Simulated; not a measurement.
Theory: DFT PBE, scalar-relativistic, plane waves, PAW. Settings: cutoff 420 eV, Γ-centred meshes spaced at most about 0.3 Å⁻¹, and about 0.25 Å⁻¹ or finer for metals (2π included), Gaussian smearing. No spin polarisation.

All energies are static (0 K, no zero-point motion).

Two forms of ZrInSe3 were relaxed alike.

A.

```xyz
5
Lattice="1.9337 1.1164 10.3289 -1.9337 1.1164 10.3289 0.0000 -2.2328 10.3289" Properties=species:S:1:pos:R:3 pbc="T T T"
Zr    0.0000    0.0000   11.8462
In    0.0000    0.0000    5.5174
Se    0.0000    0.0000   30.9810
Se    0.0000    0.0000   23.8573
Se    0.0000    0.0000   17.2563
```

B.

```xyz
10
Lattice="3.5102 2.0266 6.5281 -3.5102 2.0266 6.5281 0.0000 -4.0533 6.5281" Properties=species:S:1:pos:R:3 pbc="T T T"
Zr    0.0000    0.0000   13.0171
Zr    0.0000    0.0000    6.5672
In    0.0000    0.0000   18.1527
In    0.0000    0.0000    1.4316
Se    0.8216   -2.0479   11.4242
Se    1.3628    1.7355   11.4242
Se   -2.1844    0.3124   11.4242
Se    2.1844   -0.3124    8.1600
Se   -1.3628   -1.7355    8.1600
Se   -0.8216    2.0479    8.1600
```

**Question.** Which form is favoured at zero pressure, and by what margin per atom?

**Answer.** They are level within the accuracy (4 meV/atom apart, with B the lower in these runs). A has Zr and In ordered on tetradymite sites, space group R3m (No. 160), 26.8 Å³/atom and no gap on its mesh; B has space group R-3 (No. 148), 27.9 Å³/atom and a gap of 0.61 eV. Counting Se atoms around In and Zr (those within 1.25 times the shortest such distance or 1.15 times the sum of covalent radii, 1.27 where that leaves under three; a plus sign parts nearer from farther groups), A has Zr 6, In 3+3 and B has Zr 6, In 3. In A, around Zr lie 6 Se at 2.70–2.80 Å; around In lie 3 Se at 2.64 Å and 3 Se at 3.22 Å; Se on its first site is surrounded by 3 Zr at 2.70 Å; 2 more sites not described. In B, around Zr lie 6 Se at 2.72–2.74 Å; In is surrounded by 3 Se at 2.70 Å and 1 In at 2.86 Å; Se is surrounded by 1 In at 2.70 Å and 2 Zr at 2.72–2.74 Å. Both come from invented guesses. The lowest form computed isn't among them: it has the ilmenite type, space group R-3 (No. 148), 26.9 Å³/atom and lies 19 meV/atom below the best shown.

The k mesh leaves some 4 meV/atom of noise in the energy of each metallic cell. No dispersion correction is applied, so the spacing and binding between layers, chains or molecules are poorly described (R3m, R-3), and this can change margins and order among such cells. Kohn–Sham gaps at this level usually fall short of measured ones. In R3m an odd number of electrons in the primitive cell allows no gap without spin; a larger cell or a magnetic state could open one. A magnetic state wasn't ruled out in cells without spin, among them R3m. Cells relaxed within their symmetry can be saddle points. Some types were kept out of the candidates beforehand, so the set may lack a known form.
